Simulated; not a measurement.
**Pressure against volume in Y4F3**

It was reached by relaxing an invented guess, and it needn't be the stable form of this composition.

All numbers below come from DFT PBE, scalar-relativistic, plane waves, PAW. The final run on the 7-atom cell used 420 eV, a Γ-centred 6×6×6 mesh, 0.10 eV smearing and no spin polarisation.

```xyz
7
Lattice="5.4092 0.0000 0.0000 0.0000 5.4092 0.0000 0.0000 0.0000 5.3328" Properties=species:S:1:pos:R:3 pbc="T T T"
Y     1.3756    1.3756    1.3476
Y     4.0336    4.0336    1.3476
Y     4.0336    1.3756    3.9852
Y     1.3756    4.0336    3.9852
F     0.0000    0.0000    0.0000
F     0.0000    0.0000    2.6664
F     2.7046    2.7046    0.0000
```

The cell was set to several volumes, with shape and atoms relaxed at each where symmetry leaves them free. Pressure is positive in compression, and energies count from the lowest row. No row has a gap on its mesh.

```csv
row,V (Å³/atom),P (GPa),ΔE (meV/atom)
1,19.616,10.76,80.0
2,20.284,?,?
3,20.953,4.53,17.8
4,21.622,2.08,4.1
5,22.291,-0.02,0.0
6,22.959,-1.80,3.9
7,23.628,-3.32,14.7
8,24.520,-5.01,38.2
```

Task: Find B = −V·ΔP/ΔV from rows 4 and 6 and from rows 1 and 3, and from the two its slope B′ and its value B0 at zero pressure.

Result: Rows 4 and 6 give −(21.622 + 22.959)/2 × (-1.80 − (2.08))/(22.959 − 21.622) = 64.7 GPa at a mean pressure of 0.14 GPa. Rows 1 and 3 give −(19.616 + 20.953)/2 × (4.53 − (10.76))/(20.953 − 19.616) = 94.5 GPa at a mean pressure of 7.64 GPa. So B′ = (94.5 − 64.7)/(7.64 − (0.14)) = 3.97 and B0 = 64.7 − 3.97 × (0.14) = 64.1 GPa. A third-order Birch–Murnaghan fit to all the energies gives B0 = 64.4 GPa and B′ = 4.2.

Task: Estimate the pressure and energy of row 2.

Result: From row 5, V0 = 22.291 × (1 + (-0.02)/64.1) = 22.284 Å³/atom. Murnaghan's form P = (B0/B′)·[(V0/V)^B′ − 1] gives (64.1/3.97) × [(22.284/20.284)^3.97 − 1] = 7.31 GPa; the computed pressure is 7.40 GPa, so the estimate is off by -0.09 GPa. The work of compression from row 3, with the mean of the two pressures, gives ΔE = 17.8 + (7.31 + 4.53)/2 × (20.953 − 20.284)/160.2 × 1000 = 42.5 meV/atom (1 eV/Å³ = 160.2 GPa); the computed value is 42.4 meV/atom.

An odd number of electrons in the primitive cell allows no gap without spin; a larger cell or a magnetic state could open one. All volumes keep the k mesh of the relaxed cell. A later test with randomly moved atoms came back to the same energy, though modes that don't fit the test's cell weren't probed.

Wall-clock times with 7 atoms in the input, where recorded: PBE cell relaxation (2 runs), 29 to 80 s each; PBE fixed-volume relaxation (7 runs), 68 to 99 s each. They ran on one thread of Intel Xeon at 2.7 GHz. Launch command: `dft run input.yaml --threads 1 --pin off --max-ram 2560MiB --backend cpu --events-out ev --progress --plain --runs-dir out`. This isn't a like-for-like benchmark. The hosts were shared, so the times are rough. The program was a development build.
